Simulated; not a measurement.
**Charge transition levels of an Al vacancy in zincblende AlP**

Supercell of 63 atoms (a = 10.940 Å, b = 10.940 Å, c = 10.940 Å, α = 90.00°, β = 90.00°, γ = 90.00°), the single k point (¼, ¼, ¼) without its symmetry partners, the program with PAW and plane waves, without spin–orbit coupling. Each charge state was relaxed with PBEsol; other functionals are single points on PBEsol atoms; where several starts ran, each row takes the lowest. The valence top and gap of the host come from its small cell on a dense mesh, with the band extrema sought between the mesh points, lined up by the mean potential. Energies hold the monopole and alignment terms (assumed dielectric constant 9.8) and put the Fermi level at the host's valence top.

PBEsol (host gap 1.45 eV):

| charge | energy less that of q = 0 (eV) | moment (μB) | nearest atoms to the placed atom or the middle of the vacant sites (Å) |
| --- | --- | --- | --- |
| 0* | 0.000 | 3.0 | P 2.29, P 2.29, P 2.30, P 2.35 |
| −2 | 1.188 | 1.0 | P 2.09, P 2.22, P 2.25, P 2.25 |
| −3 | 2.429 | 0 (no spin) | P 2.11, P 2.18, P 2.18, P 2.19 |

(1) Where do the PBEsol transition levels lie? A level (q/q′) is [E(q′) − E(q)]/(q − q′).

r²SCAN (host gap 1.92 eV):

```tsv
charge	energy less that of q = 0 (eV)	moment (μB)	nearest atoms to the placed atom or the middle of the vacant sites (Å)
0	0.000	3.0	P 2.29, P 2.29, P 2.30, P 2.35
−2	1.788	1.0	P 2.09, P 2.22, P 2.25, P 2.25
−3	3.232	0 (no spin)	P 2.11, P 2.18, P 2.18, P 2.19
```

(2) Where do the r²SCAN transition levels lie? A level (q/q′) is [E(q′) − E(q)]/(q − q′).

* the charge sits partly or wholly in a band of the host, so this cell can't place a level with this state, and a match or miss with it says little.

A level within a few tenths of an eV of an edge may be shallow, or near the edge only because that functional's gap is too small. A cell of this size at one k point can't place a shallow carrier.

Each state relaxed from few starts and may have missed a lower structure; the structure can change with the charge, also beyond the atoms listed.

By PBEsol the host's top filled band at this k point lies 0.15 eV below the valence top and its lowest empty band 0.48 eV above the conduction edge. A charge in those bands shifts the levels by as much, and the point-charge term doesn't apply to it.

## Answers

(1) Among the charges computed, from the valence top: (0/−2) at 0.59 eV (with a starred state), across charges that are missing here (it is a level only if those are never the lowest); (−2/−3) at 1.24 eV.

(2) Among the charges computed, from the valence top: (0/−2) at 0.89 eV, across charges that are missing here (it is a level only if those are never the lowest); (−2/−3) at 1.44 eV.

The Al vacancy behaves as a deep acceptor: in r²SCAN the (−2/−3) level lies high in the gap, at 1.44 eV, so among the computed states the triply negative one is lowest only for a Fermi level in the upper part of the gap. PBEsol puts this level too close to the conduction edge to settle its depth alone.

Removing Al leaves four phosphorus dangling bonds, whose p-like t₂ combinations can take three further electrons. The moment of 1.0 μB at −2 fits one remaining hole. Filling it costs extra energy because the added electron is repelled by those already crowded around the vacancy.

From −2 to −3, three of the listed P distances shorten, while the shortest grows slightly. The shortening probably reflects lone pairs that favour pyramidal phosphorus, drawing these atoms towards the empty site. The unequal distances at −2 would suit a Jahn–Teller distortion, but some inequality remains at −3, where a filled t₂ shell gives no such drive. How strongly these vacancies compensate donors also depends on their formation energy, which isn't given.

Run times: 16 timed runs behind this took 0.7 s to 2.7 min of wall time each (median 18 s), on 7 to 8 threads of Arm Neoverse V2 (where recorded), plus one NVIDIA GB300 GPU for 4 of the runs. For example: PBEsol single point (5 runs), 0.7 to 21 s each on 7 to 8 threads, plus one NVIDIA GB300 GPU for 2 of the runs; r2SCAN single point (8 runs), 0.7 s to 2.7 min each on 7 to 8 threads, plus one NVIDIA GB300 GPU for 2 of the runs; PBEsol relaxation (63 atoms), 27 s on 7 threads. Launch command of the longest: `dft run in.yaml --threads 7 --pin off --max-ram 13300MiB --runs-dir r --events-out ev --progress --plain`. This isn't a like-for-like benchmark. Some machines were shared, so the times are rough. The program was a development build.
